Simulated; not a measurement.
The guess for MgZn2O3 was proposed by analogy with related compounds (I-4m2, No. 119). Its size is a guess.

Space group I-4m2 (No. 119). a = 3.250 Å, b = 3.250 Å, c = 13.800 Å, α = 90.00°, β = 90.00°, γ = 90.00°
| atom | site | symmetry | x | y | z |
| --- | --- | --- | --- | --- | --- |
| Mg | 2a | -4m2 | 0.0000 | 0.0000 | 0.0000 |
| Zn | 4e | 2mm. | 0.5000 | 0.5000 | 0.1667 |
| O | 2c | -4m2 | 0.0000 | 0.5000 | 0.2500 |
| O | 4f | 2mm. | 0.5000 | 0.0000 | 0.0833 |

These are results of DFT PBE, scalar-relativistic, plane waves, PAW, not measurements. Cutoff 420 eV, Gaussian smearing, Γ-centred meshes. Cell and atoms relax first on a coarse mesh, the cell is then made exact in the group found at 0.06 to 0.08 Å, and last on a converged mesh; the steps can't lower the symmetry of their start. No spin polarisation.

A guess keeps its type if space group and coordination stay and the shape of the cell changes little (axis ratios within about 15 %, angles within 6°); the volume may change.

Q: Does this structure survive the relaxation?

A: It keeps its type. The symmetry stays I-4m2 (No. 119). The volume per atom grows by 1.0 %, from 12.1 to 12.3 Å³. The shortest distance goes from 1.99 Å (Mg–O and Zn–O) to 1.99 Å (Mg–O). The ratio c/a of the conventional cell changes by a factor of 0.99. Counting neighbours within 15 % of an atom's shortest distance, the start has Mg 4, O 4, Zn 4 and the end Mg 4, O 4, Zn 4.

Energies over the elements count from the elements' standard structures at the same level (O₂ as a molecule), with no fitted energy shifts.

Q: At what energy does it end?

A: −1.814 eV/atom.

The last run used a 12×12×12 mesh for its 6-atom cell and Gaussian smearing of 0.02 eV. A later test with randomly moved atoms came back to the same energy, though modes that don't fit the test's cell weren't probed. Another cell of the same search, in Cmc2_1, lies 14 meV/atom lower, so this cell isn't the stable form at this level.

Run times: 3 of the runs behind this (PBE cell relaxation; inputs of 6 to 12 atoms) needed 20 s to 4.8 min of wall time each, on one thread of Intel Xeon Platinum 8259CL (Skylake/Cascade Lake). Launch command: `dft run input.yaml --threads 1 --pin off --max-ram 2560MiB --backend cpu --events-out ev --progress --plain --runs-dir out`. The hosts were shared with other jobs. The program was a development build.
